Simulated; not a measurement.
input.yaml

```yaml
crystal:
  lattice:
    - [0.0, 2.4439819581, 2.4439819581]
    - [2.4439819581, 0.0, 2.4439819581]
    - [2.4439819581, 2.4439819581, 0.0]
  atoms:
    - { symbol: Mn, position: [0.0, 0.0, 0.0], spin: 2.479 }
    - { symbol: Mn, position: [0.5, 0.5, 0.5], spin: -2.479 }
hamiltonian:
  xc: revpbe
  pseudopotentials:
    kind: paw
    paw:
      Mn: "pseudopotentials/Mn.paw"
basis:
  ecutwfc: 420
  fft_grid_basis: typed
kpoints:
  mp_grid: { grid: [13, 13, 13], shift: [0, 0, 0] }
magnetization:
  spin_polarized: true
scf:
  occupations: { method: fermi_dirac, width: 0.05 }
  lower_state_search: "off"
output:
  stress: true
```

and its output:

```
Engine: dft, x86_64-unknown-linux-gnu
Pseudopotentials: kind: paw
Pseudopotential: Mn, paw, valence charge 15, recommended cutoff 420 eV (normal) 
Functional definition: revPBE
  parameter kappa = 1.245
  parameter beta = 0.06672455060314922
  exchange = pbe_x(kappa = kappa, mu = beta*pi^2/3)
  correlation = pbe_c(beta = beta)
Crystal: 2 atoms, lattice volume = 29.196 Å³
Basis set: ecut = 420 eV, 537 PW (Γ)
Bands: 22, of which v1, the nominal top of the filled ones, is band 15 counted from 1 (14 counted from 0)
Symmetry: 48 space group operations
Space group: Fm-3m (ITA 225), of the structure as read, at distance tolerance 3.1e-5 Å
Magnetic group: BNS 225.121 (UNI 1623), of the structure as read, at distance tolerance 3.1e-5 Å
k-points: 84 of 2197
Non-local potential: Mn, projectors of the file, l = 0: 3, l = 1: 2, l = 2: 3, l = 3: 1
PAW form: soft (Blöchl's): semilocal exchange-correlation on the pseudo side does not see the compensation charge
PAW frozen core: Mn, regenerated for the run's functional, and the local potential with it (the file was generated under x = pbe(κ = 0.804, μ = 0.2195149727645171), c = pbe(β = 0.06672455060314922))
PAW one-centre angular grid: Mn, 590 points (default); XC on 64 Gauss nodes
Initial density: superposition of atomic densities (chi_scale 0.1, normalization cell)
Starting moments: Σ|m| = 4.958 μB on 2 of 2 sites
Starting magnetic order: antiferromagnet; a translation exchanges its spin sublattices: spin-degenerate at every k-point
Initial wavefunctions: pseudopotential atomic-orbital guess
Functional: x = revpbe(κ = 1.245, μ = 0.2195149727645171), c = pbe(β = 0.06672455060314922)
iter 1 solved again at ethr=5.39e-4 eV; its pass at ethr=3.10e-3 eV (dr2=1.62e-1 eV) is discarded
SCF iter   1: F=—  HF=-7802.514604 eV  |F-HF|=—  |Δ(HF+E_count)|=         —  Δρ=2.86e-2 (↑2.86e-2 ↓2.86e-2)  dr2=1.62e-1  dr2_m=1.05e-1  M=0.000 μB ∫|m|=4.883 μB  β_m=1.00  ethr=5.39e-4  ⟨swp⟩=1.0  Hψ=9300  notcnv=0
spin=Collinear: Kerker preconditioning applied to the charge; magnetization (m = ρ↑ − ρ↓) channel mixes plain (no charge-response kernel on spin).
SCF iter   2: F=—  HF=-7802.765806 eV  |F-HF|=—  |Δ(HF+E_count)|=   2.51e-1  Δρ=1.94e-2 (↑1.94e-2 ↓1.94e-2)  dr2=5.82e-2  dr2_m=4.58e-2  M=0.000 μB ∫|m|=5.212 μB  β_m=1.00  ethr=5.39e-4  ⟨swp⟩=2.8  Hψ=3745  notcnv=0
SCF iter   3: F=—  HF=-7802.812283 eV  |F-HF|=—  |Δ(HF+E_count)|=   4.65e-2  Δρ=1.02e-2 (↑1.02e-2 ↓1.02e-2)  dr2=2.37e-2  dr2_m=1.01e-2  M=0.000 μB ∫|m|=5.351 μB  β_m=1.00  ethr=1.94e-4  ⟨swp⟩=2.6  Hψ=3826  notcnv=0  defer=7
SCF iter   4: F=—  HF=-7802.871246 eV  |F-HF|=—  |Δ(HF+E_count)|=   5.90e-2  Δρ=3.41e-3 (↑3.41e-3 ↓3.41e-3)  dr2=1.23e-3  dr2_m=2.59e-3  M=0.000 μB ∫|m|=5.423 μB  β_m=1.00  ethr=7.89e-5  ⟨swp⟩=2.2  Hψ=3168  notcnv=0  defer=7
SCF iter   5: F=—  HF=-7802.909734 eV  |F-HF|=—  |Δ(HF+E_count)|=   3.85e-2  Δρ=2.55e-3 (↑2.55e-3 ↓2.55e-3)  dr2=9.83e-4  dr2_m=1.33e-3  M=0.000 μB ∫|m|=5.469 μB  β_m=1.00  ethr=4.12e-6  ⟨swp⟩=2.1  Hψ=2781  notcnv=0  defer=7
SCF iter   6: F=—  HF=-7802.932489 eV  |F-HF|=—  |Δ(HF+E_count)|=   2.28e-2  Δρ=1.76e-3 (↑1.76e-3 ↓1.76e-3)  dr2=1.12e-3  dr2_m=3.96e-4  M=0.000 μB ∫|m|=5.498 μB  β_m=1.00  ethr=3.28e-6  ⟨swp⟩=2.0  Hψ=3538  notcnv=0  defer=7
SCF iter   7: F=—  HF=-7802.947874 eV  |F-HF|=—  |Δ(HF+E_count)|=   1.54e-2  Δρ=1.44e-3 (↑1.44e-3 ↓1.44e-3)  dr2=2.03e-5  dr2_m=5.43e-4  M=0.000 μB ∫|m|=5.525 μB  β_m=0.30  ethr=3.28e-6  ⟨swp⟩=2.0  Hψ=2557  notcnv=0  defer=7
Mixer restart at iter 7: flushing history
spin-set hold released at iteration 7 (site moments contracting): the magnetisation degrees of freedom join the quasi-Newton model from the next iteration; the mixer history was flushed
SCF iter   8: F=—  HF=-7802.957718 eV  |F-HF|=—  |Δ(HF+E_count)|=   9.84e-3  Δρ=1.83e-3 (↑1.83e-3 ↓1.83e-3)  dr2=7.05e-6  dr2_m=8.94e-4  M=0.000 μB ∫|m|=5.542 μB  β_m=0.63  ethr=6.78e-8  ⟨swp⟩=2.0  Hψ=3250  notcnv=0  defer=7
SCF iter   9: F=—  HF=-7802.968737 eV  |F-HF|=—  |Δ(HF+E_count)|=   1.10e-2  Δρ=1.68e-3 (↑1.68e-3 ↓1.68e-3)  dr2=1.07e-5  dr2_m=7.51e-4  M=0.000 μB ∫|m|=5.604 μB  β_m=0.82  ethr=2.35e-8  ⟨swp⟩=3.0  Hψ=4805  notcnv=0  defer=7
SCF iter  10: F=—  HF=-7802.968993 eV  |F-HF|=—  |Δ(HF+E_count)|=   2.56e-4  Δρ=1.80e-4 (↑1.80e-4 ↓1.80e-4)  dr2=6.21e-6  dr2_m=6.18e-6  M=0.000 μB ∫|m|=5.630 μB  β_m=0.91  ethr=2.35e-8  ⟨swp⟩=2.4  Hψ=3195  notcnv=0  defer=7
SCF iter  11: F=—  HF=-7802.969002 eV  |F-HF|=—  |Δ(HF+E_count)|=   9.37e-6  Δρ=1.37e-4 (↑1.37e-4 ↓1.37e-4)  dr2=4.21e-6  dr2_m=3.16e-6  M=0.000 μB ∫|m|=5.633 μB  β_m=0.84  ethr=2.07e-8  ⟨swp⟩=2.0  Hψ=2937  notcnv=0  defer=7
SCF iter  12: F=—  HF=-7802.969002 eV  |F-HF|=—  |Δ(HF+E_count)|=   5.78e-8  Δρ=5.55e-5 (↑5.55e-5 ↓5.55e-5)  dr2=1.81e-6  dr2_m=2.48e-7  M=0.000 μB ∫|m|=5.635 μB  β_m=0.86  ethr=1.40e-8  ⟨swp⟩=2.0  Hψ=2937  notcnv=0  defer=7
SCF iter  13: F=-7802.969002 eV  HF=-7802.969002 eV  |F-HF|=7.62e-9  |Δ(HF+E_count)|=   4.66e-8  Δρ=7.25e-6 (↑7.25e-6 ↓7.25e-6)  dr2=1.95e-8  dr2_m=8.75e-9  M=0.000 μB ∫|m|=5.635 μB  ethr=3.33e-10  ⟨swp⟩=3.1  Hψ=6680  notcnv=0
SCF 1 converged in 13 iterations: F = -7802.969002 eV  dr2 = 1.95e-8
SCF converged after 13 iterations
Magnetization: 0.0000 μB (15.0000 up, 15.0000 down)
Absolute magnetization: 5.6353 μB (∫|ρ↑−ρ↓|, with the PAW one-centre terms)
Spin contamination: 2.2990 ħ² per cell (⟨S²⟩ above its minimum at these occupations)
Per-site moments (μB) at R_I (Å): [(2.6371852654550474, 1.0081425577162502), (-2.6371852654550474, 1.0081425577162502)]
Free energy (F): -7802.969002 eV
Harris-Foulkes:  -7802.969002 eV  (|F-HF|=7.62e-9)
Internal energy: -7802.954069 eV  (E = F + TS)
E sigma→0 (E₀):  -7802.961536 eV
Entropy (-TS):   -0.014933 eV (-7.466 meV/atom)
Fermi energy:    14.808881 eV
--- Per-component energies (eV) ---
  E_band       = -486.658579
  E_kinetic    = 607.423694
  E_local      = -3909.334118  (includes V_loc(G=0)·N_el)
  E_nonlocal   = 486.669795
  E_hartree    = 1609.327081
  E_xc         = -226.250317
  E_vxc        = -289.098628  (∫ρ·V_xc dr)
  E_paw        = -2609.391229  (= ΣΔE_a)
  E_vpaw       = -600.978701  (= ΣTr[D̂ρ^β])
  E_aug_tail   = -0.000018  (compensation charges beyond the density's cutoff)
  E_ewald      = -3761.327893
  E_core_change = -0.071063  (= ΣΔE_core)
  E_smearing   = -0.014933  (= −TS)
  E_closure    = -0.000000  (closes the sum)
  Σ components = -7802.969002   (vs F -7802.969002, Δ=0.00e0)
--- Stress (GPa, compression-positive) ---
       -2.369880       0.000000      -0.000000
       -0.000000      -2.369880      -0.000000
       -0.000000       0.000000      -2.369880
  P = ⅓ Tr σ = -2.3699 GPa (-23.699 kbar)
```

Timing: the revPBE equation of state behind this (2 atoms in its input) took 1.8 s on 2 threads of Intel Xeon Platinum 8375C (Ice Lake). The host was shared with other jobs. The program was a development build.
